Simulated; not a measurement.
Structure optimisation: molybdenum, dhcp

The calculation used DFT, PBE, plane waves (420 eV) with PAW, scalar-relativistic.

k-point mesh 13×13×4, Fermi-Dirac smearing 0.1 eV, no spin polarisation. Cell and atoms relax.

Starting structure:

```xyz
4
Lattice="2.8039 0.0000 0.0000 -1.4020 2.4283 0.0000 0.0000 0.0000 9.1576" Properties=species:S:1:pos:R:3 pbc="T T T"
Mo    0.0000    0.0000    0.0000
Mo    0.0000    0.0000    4.5788
Mo    0.0000    1.6188    2.2894
Mo    1.4020    0.8094    6.8682
```

Task: The pressure at the start is 6.9 GPa. By how much does the volume change?

Result: From 15.59 to 16.08 Å³ per atom, 3.2 %. The final cell has a = 2.774 Å, c = 9.652 Å (c/a = 3.479).

Task: How much energy does the relaxation gain?

Result: 21.5 meV per atom.

Path of the relaxation (the plane waves are chosen anew near the end, which can shift the energy a little):

| step | E − E(final) (meV/atom) | V (Å³/atom) | P (GPa) | max force (eV/Å) |
| --- | --- | --- | --- | --- |
| 0 | 21.51 | 15.588 | 6.87 | 0.000 |
| 1 | 8.10 | 16.065 | -0.51 | 0.000 |
| 2 | 4.84 | 16.137 | -1.41 | 0.000 |
| 3 | 2.53 | 16.182 | -0.97 | 0.000 |
| 4 | 0.15 | 16.085 | -0.05 | 0.000 |
| 5 | 0.14 | 16.079 | 0.00 | 0.000 |
| 6 | 0.00 | 16.079 | 0.00 | 0.000 |

The PBE relaxation behind this (4 atoms in its input) took 66 s of wall time on one thread of Intel Xeon Platinum 8259CL (Skylake/Cascade Lake). The command was `dft run input.yaml --threads 1 --pin off --max-ram 3584MiB --backend cpu --events-out ev --progress --plain --runs-dir out`. The host was shared, so the time is rough. The program was a development build.
